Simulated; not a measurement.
The calculation used an electronic-structure code, DFT PBE, scalar-relativistic, plane waves, PAW. Settings: cutoff 420 eV, Γ-centred meshes spaced at most about 0.3 Å⁻¹ (2π included), Gaussian smearing. No spin polarisation in the final relaxations.

These are static total energies at zero pressure.

Two forms of ScAl₃N₄ were relaxed alike.

A. Space group P4/mmm (No. 123), tetragonal, a = 2.995 Å, c = 8.329 Å. Around Sc lie 6 N at 2.12–2.20 Å, 4 Sc at 3.00 Å and 8 Al at 3.04 Å; around Al on a site of symmetry 4mm lie 1 N at 1.99 Å, 5 N at 2.12–2.17 Å, 8 Al at 2.91–3.00 Å and 4 Sc at 3.04 Å; around Al on a site of symmetry 4/mmm lie 2 N at 1.97 Å and 4 N at 2.12 Å; around N on a site of symmetry 4/mmm lie 2 Al at 1.99 Å and 4 Al at 2.12 Å; around N on a site of symmetry 4mm lie 1 Al at 1.97 Å, 4 Al at 2.12 Å and 1 Sc at 2.20 Å; 1 more site not described.

B. Space group I4/mmm (No. 139), tetragonal, a = 4.254 Å, c = 8.258 Å. Around Sc lie 6 N at 2.13–2.17 Å and 12 Al at 2.96–3.01 Å; Al on a site of symmetry 4/mmm is surrounded by 2 N at 1.96 Å, 4 N at 2.13 Å, 8 Al at 2.96 Å and 4 Sc at 3.01 Å; around Al on a site of symmetry -4m2 lie 6 N at 2.06–2.13 Å, 4 Sc at 2.96 Å and 8 Al at 2.96–3.01 Å; N on a site of symmetry 4mm has 1 Al at 1.96 Å, 4 Al at 2.13 Å and 1 Sc at 2.17 Å; N on a site of symmetry mmm has 4 Al at 2.06–2.13 Å and 2 Sc at 2.13 Å.

Question: Which placement of the atoms is lower in energy, and by how much?

Answer: A is lower, by 16 meV/atom. The two share one framework of sites and differ in which element sits where. A has Sc and Al ordered on rock salt sites, space group P4/mmm (No. 123), 9.3 Å³/atom and a gap of 0.74 eV on its mesh; B has Sc and Al ordered on rock salt sites, space group I4/mmm (No. 139), 9.3 Å³/atom and a gap of 1.96 eV. Counting N atoms around Al and Sc (those within 1.25 times the shortest such distance or 1.15 times the sum of covalent radii), A and B both have Sc 6, Al 6. Both come from invented guesses. A third cell relaxed alike, in P-4m2, lies 78 meV/atom below the lower of the two.

Kohn–Sham gaps at this level usually fall short of measured ones. Cells relaxed within their symmetry can be saddle points.

Run times: 3 of the runs behind this (PBE cell relaxation; inputs of 8 atoms) needed 16 to 17 s of wall time each, on one thread of Intel Xeon 6975P-C (Granite Rapids). Launch command: `dft run input.yaml --threads 1 --pin off --max-ram 2560MiB --backend cpu --events-out ev --progress --plain --runs-dir out`. The hosts were shared, so the times are rough. The program was a development build.
